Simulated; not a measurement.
# Structure relaxation of YCl

Computed with DFT PBE, scalar-relativistic, plane waves, PAW. Cutoff 420 eV, Γ-centred k mesh, Gaussian smearing, no spin polarisation in the final step.

The start puts YCl on the FeSi (B20) structure type (P2_13, No. 198), with Y in place of Fe, Cl in place of Si, at a guessed volume.

```xyz
8
Lattice="5.9919 0.0000 0.0000 0.0000 5.9919 0.0000 0.0000 0.0000 5.9919" Properties=species:S:1:pos:R:3 pbc="T T T"
Y     0.8029    0.8029    0.8029
Y     2.1930    5.1890    3.7989
Y     3.7989    2.1930    5.1890
Y     5.1890    3.7989    2.1930
Cl    5.0601    5.0601    5.0601
Cl    3.9277    0.9317    2.0642
Cl    2.0642    3.9277    0.9317
Cl    0.9317    2.0642    3.9277
```

Steps on the 4×4×4 mesh (8 atoms). 7 of 7 steps are shown, and the free energy counts from the last. Trial steps that were taken back and renewals of the plane-wave basis can be among the rows.

```
step  ΔF (meV/atom) V (Å³/atom) P (GPa) largest force component (eV/Å)
   1          213.6        26.89    -3.65                           0.445
   2           77.7        24.25    -0.58                           0.312
   3           26.2        23.82     1.68                           0.107
   4            6.6        25.33     0.26                           0.075
   5            1.2        26.49     0.16                           0.099
   6            0.0        26.56    -0.18                           0.020
   7            0.0        26.56    -0.18                           0.020
```

A final relaxation ran on a 6×6×6 mesh. The relaxed crystal, P2_13 (No. 198):

```
Y Cl
1.0
     5.96625    0.00000    0.00000
     0.00000    5.96625    0.00000
     0.00000    0.00000    5.96625
Y Cl
4 4
Cartesian
  1.0228 1.0228 1.0228
  1.9603 4.9434 4.0059
  4.0059 1.9603 4.9434
  4.9434 4.0059 1.9603
  5.4410 5.4410 5.4410
  3.5084 0.5252 2.4579
  2.4579 3.5084 0.5252
  0.5252 2.4579 3.5084
```

```yaml
Volume_per_atom: 26.55 Å³
Density: 3.89 g/cm³
Energy_over_the_elements: -1.167 eV/atom
Gap_on_the_6×6×6_mesh: 0.31 eV
```

Energies over the elements count from the elements' standard structures at the same level (Cl₂ as a molecule), with no empirical corrections.

The final run used a 6×6×6 mesh on its 8-atom cell and 0.02 eV smearing.

Symmetry constrained the relaxation, so the result can be a saddle point.

Cost: 3 runs of about 3 core-minutes in all, on Arm Neoverse V1 (shared hosts).